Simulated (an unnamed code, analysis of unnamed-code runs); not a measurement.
## Does V_Ru go to the (100) surface of RuS2?

Question: does neutral V_Ru prefer the (100) surface of RuS2 or the inside, and by how much? The same defect is put at one site in each of several layers from the top towards the middle of one slab. Model: a cell of 96 host atoms with 1 Ru taken out.

Method: plane-wave PAW DFT, PBE; a slab with vacuum, neutral defects, in the unnamed code.

### 1. Set-up

The cell holds 95 atoms: 31 Ru and 64 S. Its edges and angles: a = 11.261 Å, b = 11.261 Å, c = 23.000 Å, α = 90.0°, β = 90.0°, γ = 90.0°. It derives from RuS2 (space group Pa-3), repeated 2×2×1. Vacuum lies along c. Nearest the centre at fractional (0.504, 0.493, 0.680): S71 at 2.22 Å, S65 at 2.30 Å, S18 at 2.36 Å, S93 at 2.36 Å, S46 at 2.39 Å, S66 at 3.49 Å, S22 at 3.51 Å, S40 at 3.53 Å.

The cell's shortest repeat is 11.3 Å.

### 2. The clean slab

The slab is cut stoichiometric, symmetric and without a dipole, at the in-plane lattice of the database's bulk structure, and all its atoms relax. Miller indices refer to pymatgen's conventional standard cell, whose axes can be ordered otherwise than in the space-group symbol.

slab/input.yaml reads:

```yaml
crystal:
  lattice:
    - [5.63061, 0.0, 0.0]
    - [0.0, 5.63061, 0.0]
    - [0.0, 0.0, 23.0]
  atoms:
    - { symbol: Ru, position: [0.5, 0.5, 0.4387977] }
    - { symbol: Ru, position: [0.5, 1.0, 0.3163932] }
    - { symbol: Ru, position: [1.0, 0.5, 0.3163932] }
    - { symbol: Ru, position: [1.0, 1.0, 0.4387977] }
    - { symbol: Ru, position: [0.5, 0.5, 0.6836068] }
    - { symbol: Ru, position: [0.5, 1.0, 0.5612023] }
    - { symbol: Ru, position: [1.0, 0.5, 0.5612023] }
    - { symbol: Ru, position: [1.0, 1.0, 0.6836068] }
    - { symbol: S, position: [0.8882042, 0.1117958, 0.2890245] }
    - { symbol: S, position: [0.1117958, 0.6117958, 0.4661664] }
    - { symbol: S, position: [0.6117958, 0.8882042, 0.4114291] }
    - { symbol: S, position: [0.3882042, 0.3882042, 0.3437618] }
    - { symbol: S, position: [0.6117958, 0.6117958, 0.2890245] }
    - { symbol: S, position: [0.3882042, 0.1117958, 0.4661664] }
    - { symbol: S, position: [0.8882042, 0.3882042, 0.4114291] }
    - { symbol: S, position: [0.1117958, 0.8882042, 0.3437618] }
    - { symbol: S, position: [0.8882042, 0.1117958, 0.5338336] }
    - { symbol: S, position: [0.1117958, 0.6117958, 0.7109755] }
    - { symbol: S, position: [0.6117958, 0.8882042, 0.6562382] }
    - { symbol: S, position: [0.3882042, 0.3882042, 0.5885709] }
    - { symbol: S, position: [0.6117958, 0.6117958, 0.5338336] }
    - { symbol: S, position: [0.3882042, 0.1117958, 0.7109755] }
    - { symbol: S, position: [0.8882042, 0.3882042, 0.6562382] }
    - { symbol: S, position: [0.1117958, 0.8882042, 0.5885709] }
basis:
  ecutwfc: 420
  xc_grid: 2
hamiltonian:
  xc: pbe
  pseudopotentials: { kind: paw, paw: { folder: soft_1 } }
kpoints:
  mp_grid: { grid: [2, 2, 1] }
scf:
  occupations: { method: fermi_dirac, width: 0.01 }
  max_iter: 80
relax:
  f_tol: 0.01
  max_steps: 100
  random_displacement: { amplitude: 0.03, seed: 8793 }
output:
  forces: true
  eigenvalues: true
```

Launch:

```sh
> dft run input.yaml --threads 32 --pin off --max-ram 84787MiB --backend cuda --events-out ev --progress --plain --runs-dir out --max-vram 78GiB
```

Numbers of over 12 decimals in the logs are rounded to 6 here.

Output:

```text
[... repeated set-up lines and file paths are left out, and long positions are rounded to six places ...]
The last accepted step is kept in <dir> (removed where the run ends without a failure and the disk answers)
Engine: dft, aarch64-unknown-linux-gnu
Pseudopotentials: kind: paw
Pseudopotential: Ru, paw, valence charge 16, recommended cutoff 420 eV (normal), soft_1/Ru.paw
Pseudopotential: S, paw, valence charge 6, recommended cutoff 420 eV (normal), soft_1/S.paw
Functional definition: PBE
  parameter kappa = 0.804
  parameter beta = 0.066725
  exchange = pbe_x(kappa = kappa, mu = beta*pi^2/3)
  correlation = pbe_c(beta = beta)
[...]
Crystal: 24 atoms, lattice volume = 729.187 Å³
Basis set: ecut = 420 eV, 14257 PW (Γ), exchange–correlation on 80×80×320 points (8 copies of the dense FFT grid, shifted against one another)
Bands: 136, of which v1, the nominal top of the filled ones, is band 112 counted from 1 (111 counted from 0)
Symmetry: 1 space group operations
k-points: 4
Non-local potential: Ru, projectors of the file, l = 0: 3, l = 1: 2, l = 2: 2, l = 3: 1
Non-local potential: S, projectors of the file, l = 0: 2, l = 1: 2, l = 2: 1
PAW form: soft (Blöchl's): semilocal exchange-correlation on the pseudo side does not see the compensation charge
PAW one-centre angular grid: Ru, 590 points (default); XC on 64 Gauss nodes
PAW one-centre angular grid: S, 110 points (default); XC on 64 Gauss nodes
Initial density: superposition of atomic densities (neutral atoms: chi_scale 0, normalization atom)
Initial wavefunctions: pseudopotential atomic-orbital guess
[...]
Functional: x = pbe(κ = 0.804, μ = 0.219515), c = pbe(β = 0.066725)
SCF iter   1: F=—  HF=-61474.971769 eV  |F-HF|=—  |Δ(HF+E_count)|=         —  Δρ=6.02e-2  dr2=2.15e1  ethr=3.10e-3  ⟨swp⟩=8.2  Hψ=2732  notcnv=0  defer=7
preconditioner: auto → Resta (q_TF=auto, 2.241 Å⁻¹)  ε∞=5.7  [insulator: Δε(μ)=0.447 eV  Ē_g=8.047 eV  σ=0.010 eV  W_gap=1.00  n_scr=124 (ndim 8)  ℏωp=17.4 eV  f_vac=0.451  D(μ)=0.00/eV (n_scr^D=0)  ε∞_Penn≈5.7  vacuum switching on, ρ_ref=4.7e-3 e/Å³]
SCF iter   2: F=—  HF=-61472.112122 eV  |F-HF|=—  |Δ(HF+E_count)|=    2.86e0  Δρ=3.19e-2  dr2=7.80e0  ethr=3.10e-3  ⟨swp⟩=3.0  Hψ=1077  notcnv=0  defer=79
[...]
SCF iter  14: F=-61470.792345 eV  HF=-61470.792346 eV  |F-HF|=4.67e-7  |Δ(HF+E_count)|=   1.76e-7  Δρ=8.03e-6  dr2=8.05e-7  ethr=1.12e-9  ⟨swp⟩=15.0  Hψ=2961  notcnv=0
SCF 1 converged in 14 iterations: F = -61470.792345 eV  dr2 = 8.05e-7
[...]
relax step   1: F+E_penalty+E_count = -61470.79234532 eV  Δ(F+E_penalty+E_count) = +0.000e0 eV  max|allowed force component| = 2.058e0 eV/Å  Δτ_max = 0.0000 Å  (14 SCF iters, dr2 threshold 2.50e-6 eV, accepted)
[...]
relax step   2: F+E_penalty+E_count = -61471.11597363 eV  Δ(F+E_penalty+E_count) = -3.236e-1 eV  max|allowed force component| = 9.793e-1 eV/Å  Δτ_max = 0.1716 Å  (8 SCF iters, dr2 threshold 1.00e-4 eV, accepted)
[...]
relax step   5: F+E_penalty+E_count = -61471.75733441 eV  Δ(F+E_penalty+E_count) = -1.142e-3 eV  max|allowed force component| = 6.503e-2 eV/Å  Δτ_max = 0.0157 Å  (9 SCF iters, dr2 threshold 2.99e-7 eV, accepted)
[...]
relax step   7: F+E_penalty+E_count = -61471.75945845 eV  Δ(F+E_penalty+E_count) = -3.195e-8 eV  max|allowed force component| = 8.560e-3 eV/Å  Δτ_max = 0.0000 Å  (3 SCF iters, accepted)
SCF converged after 3 iterations
[...]
k-point 3: bands = ["-68.0308", "-68.0307", "-68.0307", "-68.0305", [... 50 left out ...] "-2.3296", "-2.3294", "-1.7399", "-1.7398"]
--- Relaxed structure (7 steps of the walk, 7 accepted, 0 SCFs on fresh bases) ---
  F+E_penalty+E_count = -61471.75945845 eV   max|allowed force component| = 8.560e-3 eV/Å
  atoms:
    - { symbol: Ru, position: [0.499647, 0.504510, 0.438388] }
    - { symbol: Ru, position: [0.508503, 0.986257, 0.319812] }
    - { symbol: Ru, position: [0.992438, 0.486277, 0.319812] }
    - { symbol: Ru, position: [1.001289, 1.004521, 0.438386] }
    - { symbol: Ru, position: [0.492459, 0.486268, 0.679972] }
    - { symbol: Ru, position: [0.501299, 1.004521, 0.561403] }
    - { symbol: Ru, position: [0.999670, 0.504533, 0.561404] }
    - { symbol: Ru, position: [1.008497, 0.986269, 0.679973] }
    - { symbol: S, position: [0.887467, 0.113475, 0.288606] }
    - { symbol: S, position: [0.114187, 0.618491, 0.466992] }
    - { symbol: S, position: [0.614423, 0.890345, 0.409643] }
    - { symbol: S, position: [0.387701, 0.381921, 0.342270] }
    - { symbol: S, position: [0.613484, 0.613491, 0.288596] }
    - { symbol: S, position: [0.386751, 0.118477, 0.466995] }
    - { symbol: S, position: [0.886505, 0.390364, 0.409643] }
    - { symbol: S, position: [0.113238, 0.881920, 0.342267] }
[...]
- { symbol: S, position: [0.614210, 0.618495, 0.532796] }
    - { symbol: S, position: [0.387472, 0.113488, 0.711188] }
    - { symbol: S, position: [0.887718, 0.381920, 0.657519] }
    - { symbol: S, position: [0.114452, 0.890361, 0.590144] }
```

Run time: 3.9 s. Hardware: 1 × NVIDIA GB200 with 32 threads of Arm Neoverse V2, shared host; peak memory 1.2 GiB.

The steps of the relaxation:

```
step  energy less that of the first step (eV)  largest force component (eV/Å)
   1                                   0.0000                          2.0584
   2                                  -0.3236                          0.9793
   3                                  -0.7604                          1.1783
   4                                  -0.9638                          0.0692
   5                                  -0.9650                          0.0650
   6                                  -0.9671                          0.0086
   7                                  -0.9671                          0.0086
```

The atoms that moved most (Å, from the sites as typed, ahead of the random displacement, the mean shift of all atoms taken out):

| atom | dx | dy | dz | length |
| --- | --- | --- | --- | --- |
| Ru2 | 0.045 | -0.073 | 0.081 | 0.118 |
| Ru5 | -0.045 | -0.073 | -0.081 | 0.118 |
| Ru8 | 0.045 | -0.073 | -0.081 | 0.118 |
| Ru3 | -0.045 | -0.073 | 0.081 | 0.118 |
| S17 | -0.011 | 0.042 | -0.021 | 0.049 |
| S21 | 0.011 | 0.042 | -0.021 | 0.049 |
| S10 | 0.011 | 0.042 | 0.021 | 0.049 |
| S14 | -0.011 | 0.042 | 0.022 | 0.049 |

The relaxed structure:

```xyz
24
Lattice="5.6306 0.0000 0.0000 0.0000 5.6306 0.0000 0.0000 0.0000 23.0000" Properties=species:S:1:pos:R:3
Ru    2.8133    2.8407   10.0829
Ru    2.8632    5.5532    7.3557
Ru    5.5880    2.7380    7.3557
Ru    5.6379    5.6561   10.0829
Ru    2.7728    2.7380   15.6394
Ru    2.8226    5.6561   12.9123
Ru    5.6288    2.8408   12.9123
Ru    5.6785    5.5533   15.6394
S     4.9970    0.6389    6.6379
S     0.6429    3.4825   10.7408
S     3.4596    5.0132    9.4218
S     2.1830    2.1504    7.8722
S     3.4543    3.4543    6.6377
S     2.1776    0.6671   10.7409
S     4.9916    2.1980    9.4218
S     0.6376    4.9657    7.8721
S     4.9930    0.6673   12.2543
S     0.6389    3.4542   16.3571
S     3.4530    4.9658   15.1228
S     2.1764    2.1979   13.5733
S     3.4584    3.4825   12.2543
S     2.1817    0.6390   16.3573
S     4.9984    2.1504   15.1229
S     0.6444    5.0133   13.5733
```

With the common shift taken out, atoms move by up to 0.12 Å from the bulk-cut sites, and by up to 0.08 Å along the normal.

On a dense mesh the slab's energy differs by 7 meV an atom, so the sampling is kept; the layers are compared at one sampling, where most of this error should cancel, which was not tested.

### 3. Does the supercell reconstruct?

The clean supercell is relaxed from displaced atoms, since a reconstruction that only the larger cell allows would otherwise be counted to the defect.

pristine.relax/input.yaml reads:

```yaml
crystal:
  lattice:
    - [11.26122, 0.0, 0.0]
    - [0.0, 11.26122, 0.0]
    - [0.0, 0.0, 23.0]
  atoms:
    - { symbol: Ru, position: [0.24982349, 0.25225505, 0.43838776] }
    - { symbol: Ru, position: [0.25425163, 0.49312853, 0.31981179] }
    - { symbol: Ru, position: [0.49621897, 0.24313841, 0.31981201] }
    - { symbol: Ru, position: [0.50064454, 0.50226059, 0.43838595] }
[... 86 atom lines left out ...]
    - { symbol: S, position: [0.80662616, 0.94096137, 0.65751514] }
    - { symbol: S, position: [0.69326104, 0.69517643, 0.59014344] }
    - { symbol: S, position: [0.80710479, 0.80924753, 0.53279602] }
    - { symbol: S, position: [0.69373611, 0.55674423, 0.71118842] }
    - { symbol: S, position: [0.94385897, 0.69096006, 0.65751889] }
    - { symbol: S, position: [0.55722607, 0.94518067, 0.59014401] }
basis:
  ecutwfc: 420
  xc_grid: 2
hamiltonian:
  xc: pbe
  pseudopotentials: { kind: paw, paw: { folder: soft_1 } }
kpoints:
  mp_grid: { grid: [1, 1, 1] }
scf:
  occupations: { method: fermi_dirac, width: 0.01 }
  max_iter: 80
output:
  forces: true
relax:
  f_tol: 0.015
  max_steps: 80
  random_displacement: { amplitude: 0.05, seed: 8802 }
```

Output:

```text
[...]
Crystal: 96 atoms, lattice volume = 2916.747 Å³
Basis set: ecut = 420 eV, 56977 PW (Γ), exchange–correlation on 160×160×320 points (8 copies of the dense FFT grid, shifted against one another)
Bands: 544, of which v1, the nominal top of the filled ones, is band 448 counted from 1 (447 counted from 0)
Symmetry: 1 space group operations
k-points: 1
[...]
SCF iter   1: F=—  HF=-245902.693077 eV  |F-HF|=—  |Δ(HF+E_count)|=         —  Δρ=6.00e-2  dr2=9.46e1  ethr=3.10e-3  ⟨swp⟩=7.0  Hψ=2534  notcnv=0  defer=36
[...]
SCF iter   2: F=—  HF=-245891.263653 eV  |F-HF|=—  |Δ(HF+E_count)|=    1.14e1  Δρ=3.30e-2  dr2=3.77e1  ethr=3.10e-3  ⟨swp⟩=3.0  Hψ=1064  notcnv=0  defer=85
[...]
SCF iter  14: F=-245885.249951 eV  HF=-245885.249951 eV  |F-HF|=2.94e-7  |Δ(HF+E_count)|=   2.72e-7  Δρ=8.83e-6  dr2=1.50e-6  ethr=6.28e-10  ⟨swp⟩=3.0  Hψ=1977  notcnv=0
[...]
- { symbol: S, position: [0.193364, 0.695652, 0.590236] }
    - { symbol: S, position: [0.307173, 0.809669, 0.532857] }
    - { symbol: S, position: [0.193912, 0.557231, 0.711276] }
[...]
- { symbol: Ru, position: [0.749935, 0.252733, 0.438428] }
    - { symbol: Ru, position: [0.754262, 0.493655, 0.319867] }
    - { symbol: Ru, position: [0.996372, 0.243660, 0.319866] }
    - { symbol: Ru, position: [1.000712, 0.502734, 0.438428] }
    - { symbol: Ru, position: [0.746339, 0.243617, 0.680073] }
    - { symbol: Ru, position: [0.750717, 0.502745, 0.561484] }
    - { symbol: Ru, position: [0.999944, 0.252731, 0.561492] }
    - { symbol: Ru, position: [1.004335, 0.493624, 0.680074] }
[...]
- { symbol: Ru, position: [0.746349, 0.743614, 0.680054] }
    - { symbol: Ru, position: [0.750739, 1.002744, 0.561490] }
    - { symbol: Ru, position: [0.999941, 0.752737, 0.561492] }
    - { symbol: Ru, position: [1.004315, 0.993617, 0.680079] }
[...]
- { symbol: S, position: [0.807176, 0.809688, 0.532857] }
    - { symbol: S, position: [0.693901, 0.557194, 0.711271] }
    - { symbol: S, position: [0.943949, 0.691419, 0.657612] }
    - { symbol: S, position: [0.557285, 0.945667, 0.590250] }
[key lines of the parts left out:]
SCF converged after 3 iterations
```

Run time: 4.1 s. Hardware: 1 × NVIDIA GB200 with 32 threads; peak memory 1.4 GiB; 15 s of CPU time.

Atoms end at most 0.00 Å from the small cell's positions, so the small cell's structure is at least a local minimum.

(Part 1 of 2 ends here.)

[Logs are printed without paths, hosts, clocks, repeated set-up lines and the standing remarks that a program may print on its own settings, such as how far it seeks lower states.]

[Hosts, paths, dates, database ids (printed as entryN), source tags and the programs' standing remarks are cut or masked in the printed files.]

[Maps of the electrostatic potential energy from the unnamed code leave out the sawtooth potential of an applied field or a dipole correction, so their vacuum need not be flat.]
